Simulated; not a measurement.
## How an unstable YW structure lowers its energy

Method: DFT PBE, scalar-relativistic, plane waves, PAW. Settings: cutoff 420 eV, Γ-centred meshes no coarser than 0.19 Å⁻¹ for metals and 0.3 Å⁻¹ for insulators (2π included), Gaussian smearing.

The start was the CuAu (L1_0) type (P4/mmm, No. 123), relaxed within its symmetry. A cell of 8 atoms (4 times the primitive one) was then disturbed at random, relaxed without symmetry and relaxed once more on a fine mesh. The k mesh leaves about 4 meV/atom of noise in metals. Spin–orbit coupling is left out.

Before:

Space group P4/mmm (No. 123). a = 2.910 Å, b = 2.910 Å, c = 4.982 Å, α = 90.00°, β = 90.00°, γ = 90.00°
```json
{"atom": "Y", "site": "1d", "symmetry": "4/mmm", "x": "0.5000", "y": "0.5000", "z": "0.5000"}
{"atom": "W", "site": "1a", "symmetry": "4/mmm", "x": "0.0000", "y": "0.0000", "z": "0.0000"}
```

After:

Space group P2/m (No. 10). a = 2.923 Å, b = 4.965 Å, c = 6.100 Å, α = 90.00°, β = 98.32°, γ = 90.00°
```tsv
atom	site	symmetry	x	y	z
Y	1e	2/m	0.5000	0.5000	0.0000
Y	1h	2/m	0.5000	0.5000	0.5000
W	2m	m	0.9671	0.0000	0.2094
```

Task: Is this a distortion of the same structure or a reconstruction, and what lowers the energy?

Result: A distortion: the Y–W network is kept, and P4/mmm (No. 123) becomes P2/m (No. 10). Each W has on average 3 W contacts in place of 4, shorter on average (2.91 → 2.81 Å).

Task: What does it gain?

Result: 36 meV/atom, with the volume going from 21.09 to 21.90 Å³/atom. Against the elements the energy goes from 0.75 to 0.71 eV/atom, so the compound stays hypothetical.

Cost: 4 runs of about 9 core-minutes in all, on Intel Xeon 6975P-C (Granite Rapids) (shared hosts).